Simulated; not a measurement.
4 guesses for Li and where they end

The calculation used DFT PBE, scalar-relativistic, plane waves, PAW. All cells share a 420 eV cutoff and Γ-centred k meshes spaced at most about 0.3 Å⁻¹ (about 0.25 or finer for metals, 2π included). No spin polarisation in the final relaxations.

Each guess was relaxed in cell and atoms at zero pressure, within the symmetry of its start. These are static total energies at zero pressure. Coordination counts all near atoms (those within 1.25 times the shortest distance at each site; a plus sign parts nearer from farther groups; a slash parts the counts of unlike sites).

| guess | made from | start group | V start (Å³/atom) | end group | V end (Å³/atom) | coordination at the end | gap on mesh (eV) | E over the lowest end (meV/atom) |
| --- | --- | --- | --- | --- | --- | --- | --- | --- |
| 1 | random cell | Pm-3m | 21.2 | ? | ? | ? | ? | ? |
| 2 | 5-, 6-connected net of one element | P2/m | 18.4 | Pm-3m (simple cubic) | 20.4 | Li 6 | 0 | 120 |
| 3 | 4-, 6-connected net of one element | P-3m1 | 20.3 | P-3m1 | 20.3 | Li 10/12 | 0 | 16 |
| 4 | 4-, 6-connected net of one element | C2/c | 19.6 | Im-3m (bcc) | 20.3 | Li 8+6 | 0 | 0 |

Guess 1 as it starts:

```
Li
1.0
     3.99152    0.00000    0.00000
     0.00000    3.99152    0.00000
     0.00000    0.00000    3.99152
Li
3
Cartesian
  1.9958 0.0000 0.0000
  0.0000 1.9958 0.0000
  0.0000 0.0000 1.9958
```

**Question.** Predict the end of this guess and its energy over the lowest end.

**Answer.** It ends in space group Pm-3m (No. 221), with a = 4.122 Å, 23.3 Å³/atom and no gap. It lies 163 meV/atom over the lowest end, above guess 2 and so the highest of the set. Counting all near atoms, this end has Li 8 and the lowest (guess 4) has Li 8+6.

```cif
data_structure
_symmetry_space_group_name_H-M 'P 1'
_symmetry_Int_Tables_number 1
_cell_length_a 4.1218
_cell_length_b 4.1218
_cell_length_c 4.1218
_cell_angle_alpha 90.000
_cell_angle_beta 90.000
_cell_angle_gamma 90.000
_cell_volume 70.03
loop_
_atom_site_label
_atom_site_type_symbol
_atom_site_fract_x
_atom_site_fract_y
_atom_site_fract_z
_atom_site_occupancy
Li1 Li 0.50000 0.00000 0.00000 1
Li2 Li 0.00000 0.50000 0.00000 1
Li3 Li 0.00000 0.00000 0.50000 1
```

Cells relaxed within their symmetry can be saddle points. The part of the Crystallography Open Database at hand lists Li in space groups No. 166, 191, 194, 225, 229; sharing a group (Im-3m) doesn't make a cell the listed structure. Some candidate types were left out of the draw beforehand, so a known form may be missing.

Time and hardware: 4 of the runs behind this (PBE cell relaxation) took 8.7 to 87 s of wall time each, on one thread of various Arm Neoverse and Intel Xeon processors. Launch command: `dft run input.yaml --threads 1 --pin off --max-ram 2560MiB --backend cpu --events-out ev --progress --plain --runs-dir out`. The hosts were shared, so the times are rough. The program was a development build.
